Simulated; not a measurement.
# CoP (P4/mmm) in the unnamed code: convergence with wavefunction cutoff

Aim: find how far wavefunction cutoff must go before the results for CoP settle, at PBEsol+U. This setting moves, with any that are tied to it; all else stays.

All numbers are computed with the unnamed code; they aren't measurements. Logs are shortened: lines on timing, memory, paths and dates and some standing lists are left out, and cuts for length are marked.

## Step 1: The structure

The structure is tetragonal, space group P4/mmm (No. 123). Conventional cell: a = 2.739 Å, b = 2.739 Å, c = 2.960 Å, α = 90.00°, β = 90.00°, γ = 90.00°. Around Co (site symmetry 4/mmm) lie 8 P at 2.44 Å and 4 Co at 2.74 Å. Around P (site symmetry 4/mmm) lie 8 Co at 2.44 Å and 4 P at 2.74 Å.

The cell was built by a generator and needn't be a form met in nature.

## Step 2: With wavefunction cutoff 400 eV

input.yaml reads:

```yaml
crystal:
  lattice:
    - [2.73911, 0.0, 0.0]
    - [0.0, 2.73911, 0.0]
    - [0.0, 0.0, 2.96042]
  atoms:
    - { symbol: Co, position: [0.0, 0.0, 0.0], spin: 2.0 }
    - { symbol: P, position: [0.5, 0.5, 0.5] }
hamiltonian:
  xc: pbesol
  pseudopotentials: { kind: paw, source: jth, xc_functional: pbe }
  hubbard: { sites: [{ species: Co, l: d, u_eff: 5.3 }] }
magnetization:
  spin_polarized: true
kpoints:
  mp_grid: { grid: [8, 8, 8] }
scf:
  occupations: { method: cold, width: 0.1 }
output:
  forces: true
  stress: true
  eigenvalues: true
basis:
  ecutwfc: "400 eV"
```

Potentials or basis: JTH PAW.

On the command line:

```bash
> dft run input.yaml --threads 2 --pin off --max-ram 5632MiB --backend cpu --events-out ev --progress --plain --runs-dir out
```

Wall time 5.7 s (2 threads of Arm Neoverse V2, shared host); peak memory 0.31 GiB.

Results:

- Free energy: -5828.6868 eV
- Pressure: 6.3 GPa
- Band gap on the k mesh: none (metal or under the smearing width)
- Net moment: 1.32 μB per cell
- Absolute moment: 1.50 μB per cell
- Site moments: Co +1.37; P +0.03 μB

## Step 3: With wavefunction cutoff 500 eV

input.yaml: that of step 2 with these lines changed.

```diff
@@ -23,2 +23,2 @@
 basis:
-  ecutwfc: "400 eV"
+  ecutwfc: "500 eV"
```

Potentials or basis: JTH PAW.

On the command line:

```bash
> dft run input.yaml --threads 2 --pin off --max-ram 5632MiB --backend cpu --events-out ev --progress --plain --runs-dir out
```

It took 6.4 s on 2 threads of Arm Neoverse V2, shared host; peak memory 0.34 GiB.

What came out:

- Free energy: -5828.8637 eV
- Pressure: 5.9 GPa
- Band gap on the k mesh: none (metal or under the smearing width)
- Net moment: 1.32 μB per cell
- Absolute moment: 1.50 μB per cell
- Site moments: Co +1.37; P +0.03 μB

## Step 4: With wavefunction cutoff 600 eV

input.yaml: that of step 3 with these lines changed.

```diff
@@ -23,2 +23,2 @@
 basis:
-  ecutwfc: "500 eV"
+  ecutwfc: "600 eV"
```

On the command line:

```bash
> dft run input.yaml --threads 2 --pin off --max-ram 5632MiB --backend cpu --events-out ev --progress --plain --runs-dir out
```

Run time: 7.7 s. Hardware: 2 threads of Arm Neoverse V2, shared host; peak memory 0.36 GiB.

What came out:

| Quantity | Value |
| --- | --- |
| Free energy | -5828.9577 eV |
| Pressure | 6.0 GPa |
| Band gap on the k mesh | none (metal or under the smearing width) |
| Net moment | 1.32 μB per cell |
| Absolute moment | 1.50 μB per cell |
| Site moments | Co +1.37; P +0.03 μB |

## Step 5: With wavefunction cutoff 700 eV

input.yaml: that of step 4 with these lines changed.

```diff
@@ -23,2 +23,2 @@
 basis:
-  ecutwfc: "600 eV"
+  ecutwfc: "700 eV"
```

On the command line:

```bash
> dft run input.yaml --threads 2 --pin off --max-ram 5632MiB --backend cpu --events-out ev --progress --plain --runs-dir out
```

It took 9.8 s on 2 threads of Arm Neoverse V2, shared host; peak memory 0.4 GiB.

Results:

```yaml
Free_energy: -5828.9699 eV
Pressure: 5.9 GPa
Band_gap_on_the_k_mesh: none (metal or under the smearing width)
Net_moment: 1.32 μB per cell
Absolute_moment: 1.50 μB per cell
Site_moments: Co +1.37; P +0.03 μB
```

## Step 6: With wavefunction cutoff 850 eV

input.yaml: that of step 5 with these lines changed.

```diff
@@ -23,2 +23,2 @@
 basis:
-  ecutwfc: "700 eV"
+  ecutwfc: "850 eV"
```

Potentials or basis: JTH PAW.

On the command line:

```bash
> dft run input.yaml --threads 2 --pin off --max-ram 5632MiB --backend cpu --events-out ev --progress --plain --runs-dir out
```

Wall time 13 s (2 threads of Arm Neoverse V2, shared host); peak memory 0.45 GiB.

It converged, with:

| Item | Value |
| --- | --- |
| Free energy | -5828.9794 eV |
| Pressure | 5.9 GPa |
| Band gap on the k mesh | none (metal or under the smearing width) |
| Net moment | 1.32 μB per cell |
| Absolute moment | 1.50 μB per cell |
| Site moments | Co +1.37; P +0.03 μB |

## Step 7: With wavefunction cutoff 1000 eV

input.yaml: that of step 6 with these lines changed.

```diff
@@ -23,2 +23,2 @@
 basis:
-  ecutwfc: "850 eV"
+  ecutwfc: "1000 eV"
```

On the command line:

```bash
> dft run input.yaml --threads 2 --pin off --max-ram 5632MiB --backend cpu --events-out ev --progress --plain --runs-dir out
```

Run time: 13 s. Hardware: 2 threads of Arm Neoverse V2, shared host; peak memory 0.51 GiB.

The run converged. Its results:

| Item | Value |
| --- | --- |
| Free energy | -5828.9858 eV |
| Pressure | 5.9 GPa |
| Band gap on the k mesh | none (metal or under the smearing width) |
| Net moment | 1.32 μB per cell |
| Absolute moment | 1.50 μB per cell |
| Site moments | Co +1.37; P +0.03 μB |

## Step 8: With wavefunction cutoff 1200 eV

input.yaml: that of step 7 with these lines changed.

```diff
@@ -23,2 +23,2 @@
 basis:
-  ecutwfc: "1000 eV"
+  ecutwfc: "1200 eV"
```

On the command line:

```bash
> dft run input.yaml --threads 2 --pin off --max-ram 5632MiB --backend cpu --events-out ev --progress --plain --runs-dir out
```

Run time: 17 s. Hardware: 2 threads of Arm Neoverse V2, shared host; peak memory 0.58 GiB.

Results (log left out):

* Free energy: -5828.9868 eV
* Pressure: 5.9 GPa
* Band gap on the k mesh: none (metal or under the smearing width)
* Net moment: 1.32 μB per cell
* Absolute moment: 1.50 μB per cell
* Site moments: Co +1.37; P +0.03 μB

## Step 9: With wavefunction cutoff 1400 eV

input.yaml: that of step 8 with these lines changed.

```diff
@@ -23,2 +23,2 @@
 basis:
-  ecutwfc: "1200 eV"
+  ecutwfc: "1400 eV"
```

Potentials or basis: JTH PAW.

On the command line:

```bash
> dft run input.yaml --threads 2 --pin off --max-ram 5632MiB --backend cpu --events-out ev --progress --plain --runs-dir out
```

It took 21 s on 2 threads of Arm Neoverse V2, shared host; peak memory 0.67 GiB.

Results (log left out):

```yaml
Free_energy: -5828.9881 eV
Pressure: 5.9 GPa
Band_gap_on_the_k_mesh: none (metal or under the smearing width)
Net_moment: 1.32 μB per cell
Absolute_moment: 1.50 μB per cell
Site_moments: Co +1.37; P +0.03 μB
```

## Step 10: With wavefunction cutoff 1700 eV

input.yaml: that of step 9 with these lines changed.

```diff
@@ -23,2 +23,2 @@
 basis:
-  ecutwfc: "1400 eV"
+  ecutwfc: "1700 eV"
```

Potentials or basis: JTH PAW.

On the command line:

```bash
> dft run input.yaml --threads 2 --pin off --max-ram 5632MiB --backend cpu --events-out ev --progress --plain --runs-dir out
```

Output:

```text
Warning: the checks of this Co dataset prove no rule for summing its radial tables, as where they were carried onto another mesh than they were made on, and Gregory's rule is taken, under which a leading mesh point left out moves its sums only by what lay on the interval it spanned. That does not make them correct, and they differ from Quantum ESPRESSO's on this file; a re-export a fraction of a mesh step off can move them. hamiltonian.pseudopotentials.radial_quadrature: simpson_from_first_knot sums it by `pw.x`'s rule; on a PAW file no value gives `pw.x`'s numbers. What more to know: hamiltonian.pseudopotentials.radial_quadrature, in the input reference
Warning: the checks of this P dataset prove no rule for summing its radial tables, as where they were carried onto another mesh than they were made on, and Gregory's rule is taken, under which a leading mesh point left out moves its sums only by what lay on the interval it spanned. That does not make them correct, and they differ from Quantum ESPRESSO's on this file; a re-export a fraction of a mesh step off can move them. hamiltonian.pseudopotentials.radial_quadrature: simpson_from_first_knot sums it by `pw.x`'s rule; on a PAW file no value gives `pw.x`'s numbers. What more to know: hamiltonian.pseudopotentials.radial_quadrature, in the input reference
Warning: RAYON_NUM_THREADS=2 ignored (pool sized by the plan → 2); use --threads N
Co: projections on atomic orbitals take those of the free atom [Ne] 3s2 3p6 3d7 4s2, of charge +0.00 (hamiltonian.pseudopotentials.projection_atoms); the dataset's partial waves leave at most 1.1e-4 of an orbital's norm unspanned inside its sphere
P: projections on atomic orbitals take those of the free atom [Ne] 3s2 3p3, of charge +0.00 (hamiltonian.pseudopotentials.projection_atoms); the dataset's partial waves leave at most 2.7e-9 of an orbital's norm unspanned inside its sphere
Engine: dft, aarch64-unknown-linux-gnu
Pseudopotentials: kind: paw
Pseudopotential: Co, paw, valence charge 17, recommended cutoff 1320 eV (normal), Co.paw
Pseudopotential: P, paw, valence charge 5, recommended cutoff 840 eV (normal), P.paw
Functional definition: PBEsol
  exchange = pbesol_x
  correlation = pbesol_c
Crystal: 2 atoms, lattice volume = 22.211 Å³
Basis set: ecut = 1700 eV, 3511 PW (Γ), exchange–correlation on 80×80×80 points (8 copies of the dense FFT grid, shifted against one another)
Bands: 16, of which v1, the nominal top of the filled ones, is band 11 counted from 1 (10 counted from 0)
Symmetry: 16 space group operations
Space group: P4/mmm (ITA 123), of the structure as read, at distance tolerance 2.8e-5 Å
Magnetic group: BNS 123.339 (UNI 999), of the structure as read, at distance tolerance 2.8e-5 Å
k-points: 75 of 512
Non-local potential: Co, projectors of the file, l = 0: 2, l = 1: 2, l = 2: 2
Non-local potential: P, projectors of the file, l = 0: 2, l = 1: 2
PAW form: soft (Blöchl's): semilocal exchange-correlation on the pseudo side does not see the compensation charge
[... 55 lines left out ...]
Entropy (-TS):   0.001144 eV (0.572 meV/atom)
Fermi energy:    17.627785 eV
--- Per-component energies (eV) ---
  E_band       = -219.701199
  E_kinetic    = 398.367432
  E_local      = -3774.814299  (includes V_loc(G=0)·N_el)
  E_nonlocal   = 926.166404
  E_hartree    = 1237.773425
  E_xc         = -148.665634
  E_vxc        = -180.135649  (∫ρ·V_xc dr)
  E_hubbard    = 3.214894  (on-site DFT+U / exact-exchange correction)
  E_vhub       = -14.711787  (the Hubbard potential's part of the band-sum identity)
  E_paw        = -1842.435398  (= ΣΔE_a)
  E_vpaw       = -50.120120  (= ΣTr[D̂ρ^β])
  E_aug_tail   = 0.000143  (compensation charges beyond the density's cutoff)
  E_ewald      = -2628.831557
  E_core_change = 0.234998  (= ΣΔE_core)
  E_smearing   = 0.001144  (= −TS)
  E_closure    = -0.000000  (closes the sum)
  Σ components = -5828.988448   (vs F -5828.988448, Δ=0.00e0)
--- Forces (eV/Å), atoms counted from 1 ---
  atom   1  Co    -0.00000000    -0.00000000     0.00000000
  atom   2  P      0.00000000     0.00000000     0.00000000
  max |Σ_I F_I| component: 2.96e-31 eV/Å
--- Stress (GPa, compression-positive) ---
        7.071717       0.000000       0.000000
        0.000000       7.071717       0.000000
        0.000000       0.000000       3.461982
  P = ⅓ Tr σ = 5.8685 GPa (58.685 kbar)
--- Band table (eV; the first three rows and the last of 150) ---
  k-point 0 ↑: bands = ["-77.3843", "-41.1487", "-40.6569", "-40.6569", "1.8095", "11.0292", "11.5358", "14.1160", "14.1160", "14.5864", "16.7326", "18.9230", "18.9230", "23.6202", "24.6662", "26.1982"]
  k-point 1 ↑: bands = ["-77.3840", "-41.1531", "-40.6566", "-40.6566", "2.0464", "10.9052", "11.6025", "13.9280", "13.9280", "14.6002", "15.6461", "19.3288", "19.3288", "24.5570", "25.2137", "26.4033"]
  k-point 2 ↑: bands = ["-77.3834", "-41.1635", "-40.6558", "-40.6558", "2.7249", "10.1910", "11.7692", "13.5447", "13.5447", "14.2879", "14.6334", "20.3434", "20.3434", "24.2775", "26.3639", "28.8752"]
  k-point 74 ↓: bands = ["-75.7235", "-39.3726", "-39.2099", "-39.2099", "10.5009", "10.5009", "10.7285", "10.8773", "18.6868", "18.6895", "19.1130", "19.1130", "19.4681", "19.5538", "19.5538", "20.3283"]
Occupation matrices written to <dir>
```

It took 26 s on 2 threads of Arm Neoverse V2, shared host; peak memory 0.8 GiB.

Results:

- Free energy: -5828.9884 eV
- Pressure: 5.9 GPa
- Band gap on the k mesh: none (metal or under the smearing width)
- Net moment: 1.32 μB per cell
- Absolute moment: 1.50 μB per cell
- Site moments: Co +1.37; P +0.03 μB

## Step 11: Summary

```csv
wavefunction cutoff,"energy less the tightest run, at zero smearing (meV/atom)",pressure (GPa),SCF cycles,CPU time (s),peak memory (GiB)
400 eV,150.80,6.28,26,11,0.31
500 eV,62.35,5.91,25,12,0.34
600 eV,15.37,6.00,26,15,0.36
700 eV,9.28,5.92,26,18,0.4
850 eV,4.53,5.88,26,24,0.45
1000 eV,1.32,5.87,26,26,0.51
1200 eV,0.81,5.87,26,32,0.58
1400 eV,0.16,5.87,26,42,0.67
1700 eV,0.00,5.87,26,50,0.8
```

Against the tightest run, the energy stays within 1 meV/atom from 1200 eV on; the pressure stays within 0.1 GPa from 700 eV on. The tightest run that finished is the yardstick and may itself not be fully converged.

Caveats: the magnetic or orbital state may not be the lowest; a cell with one magnetic atom can't hold antiferromagnetic order, which such compounds often take; the U is typed as a test and isn't derived for this compound.
